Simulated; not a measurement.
Structure: CaO as a honeycomb monolayer, at its r2SCAN minimum. The sheet's in-plane cell has a = 3.760 Å, b = 3.760 Å (γ = 120.0°), and its outermost atoms lie 0.00 Å apart along the normal. Around Ca lie 3 O at 2.17 Å; around O lie 3 Ca at 2.17 Å.

```yaml
crystal:
  lattice:
    - [3.76040, 0.00000, 0.00000]
    - [-1.88020, 3.25660, 0.00000]
    - [0.00000, 0.00000, 24.60000]
  atoms:
    - { symbol: Ca, position: [0.33333, 0.66667, 0.33333] }
    - { symbol: O, position: [0.66667, 0.33333, 0.33333] }
```
Two periodic directions, a and b.

The questions ask for values computed with an electronic-structure code on this geometry. (Calculated; spin-unpolarised; the phase may be known or hypothetical.)

Question: Is there a gap with r2SCAN, and of what kind?

Answer: The r2SCAN gap is indirect, 3.10 eV (M to Γ), below the direct gap of 3.54 eV at Γ.

Question: How does the gap change from r2SCAN to PBE (12×12×1)?

Answer: PBE gives an indirect gap of 2.57 eV, from M to Γ; the least direct gap is 3.01 eV at Γ. The gap differs by -0.53 eV from r2SCAN's.

Question: What does HSE06 give for the gap (6×6×1 mesh)?

Answer: The HSE06 gap is indirect, 3.83 eV (M to Γ), below the direct gap of 4.16 eV at Γ. The gap differs by +0.73 eV from r2SCAN's.

Question: How does the gap change from r2SCAN to r2SCAN0 (6×6×1)?

Answer: The r2SCAN0 gap is indirect, 4.90 eV (M to Γ), below the direct gap of 5.24 eV at Γ. The gap differs by +1.80 eV from r2SCAN's.

Question: Order these levels by the gap that they give, smallest first.
A. PBE
B. r2SCAN
C. LDA
D. r2SCAN0
E. PBE0
F. HSE06

Answer: A (2.57 eV), C (2.66 eV), B (3.10 eV), F (3.83 eV), E (4.55 eV), D (4.90 eV).

Question: What do these levels agree on?

Answer: r2SCAN covers 42 % of the step from PBE to HSE06. All these functionals give a gap of the same kind, indirect.

The meshes of the hybrids are coarse, so their gaps aren't converged to the digits shown.

Set aside, since their points miss a band edge that the other levels read or their mesh is too coarse: Hartree-Fock.

Time and hardware: 8 timed runs behind this (inputs of 2 atoms) took 3.5 to 22 s of wall time each (median 7.5 s), on 2 threads of AMD EPYC 7R13 (Zen 3), plus one NVIDIA H100 GPU for 5 of the runs. Among them: LDA single point, 3.5 s on 2 threads; PBE band structure, 5.2 s on 2 threads; PBE relaxation, 6.3 s on one NVIDIA H100 GPU, with 2 threads; r2SCAN single point, 8.7 s on 2 threads; HSE06 single point, 17 s on one NVIDIA H100 GPU, with 2 threads; r2SCAN0 single point, 22 s on one NVIDIA H100 GPU, with 2 threads. The times give a sense of scale, and aren't a controlled comparison. The hosts were shared with other jobs. The program was a development build.
